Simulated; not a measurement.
Level of theory: DFT PBE, scalar-relativistic, plane waves, PAW. All cells share a 420 eV cutoff and Γ-centred k meshes spaced about 0.3 Å⁻¹ or finer (0.25 for metals, 2π included). No spin polarisation.

All energies are static (0 K, no zero-point motion).

Two forms of Ge2Sb2Te were relaxed alike.

A.

```
Ge Sb Te
1.0
     6.14528   -3.66478    0.00000
     6.14528    3.66478    0.00000
     0.00000    0.00000    7.00438
Ge Sb Te
4 4 2
Direct
  0.68325 0.97582 0.70867
  0.02418 0.31675 0.70867
  0.97582 0.68325 0.20867
  0.31675 0.02418 0.20867
  0.33871 0.93636 0.82737
  0.06364 0.66129 0.82737
  0.93636 0.33871 0.32737
  0.66129 0.06364 0.32737
  0.68032 0.31968 0.86161
  0.31968 0.68032 0.36161
```

B.

```
Ge Sb Te
1.0
     2.09948    1.21213    8.61791
    -2.09948    1.21213    8.61791
     0.00000   -2.42427    8.61791
Ge Sb Te
2 2 1
Direct
  0.09830 0.09830 0.09830
  0.90170 0.90170 0.90170
  0.70441 0.70441 0.70441
  0.29559 0.29559 0.29559
  0.50000 0.50000 0.50000
```

Question: Which is lower in energy, and by how much?

Answer: A is lower, by 20 meV/atom. A has space group Cmc2_1 (No. 36), 31.5 Å³/atom and no gap on its mesh; B has space group R-3m (No. 166), 26.3 Å³/atom and no gap. Counting all near atoms (for each partner element, those within 1.25 times its shortest distance or 1.15 times the sum of covalent radii, where it is the nearest in units of that sum or under 1.3; a plus sign parts groups by distance over the sum of covalent radii), A has Ge 4, Sb 3+1, Te 2 and B has Ge 6, Sb 6, Te 6. The lower one is the more open, so pressure narrows the difference. Even the lower one lies +0.07 eV/atom against the reference forms of the elements (uncorrected), so neither is stable at this level. In A, Ge has 1 Te at 2.67 Å and 3 Sb at 2.71–2.74 Å; around Sb lie 3 Ge at 2.71–2.74 Å; Te is surrounded by 2 Ge at 2.67 Å. In B, Ge has 3 Sb at 2.89 Å and 3 Te at 3.00 Å; Sb is surrounded by 3 Ge at 2.89 Å and 3 Sb at 3.11 Å; around Te lie 6 Ge at 3.00 Å. Both come from trial cells of a structure search.

The k mesh leaves some 4 meV/atom of noise in the energy of each metallic cell. These runs have no spin–orbit coupling, which can matter for Sb and Te. Cells relaxed within their symmetry can be saddle points.

Time and hardware: of two of the runs behind this (PBE cell relaxation; inputs of 5 to 10 atoms), the shorter took 5.6 min of wall time and the longer 9 min, on one thread of Intel Xeon Platinum 8488C (Sapphire Rapids). Launch command: `dft run input.yaml --threads 1 --pin off --max-ram 2560MiB --backend cpu --events-out ev --progress --plain --runs-dir out`. The hosts were shared, and the program was a development build.
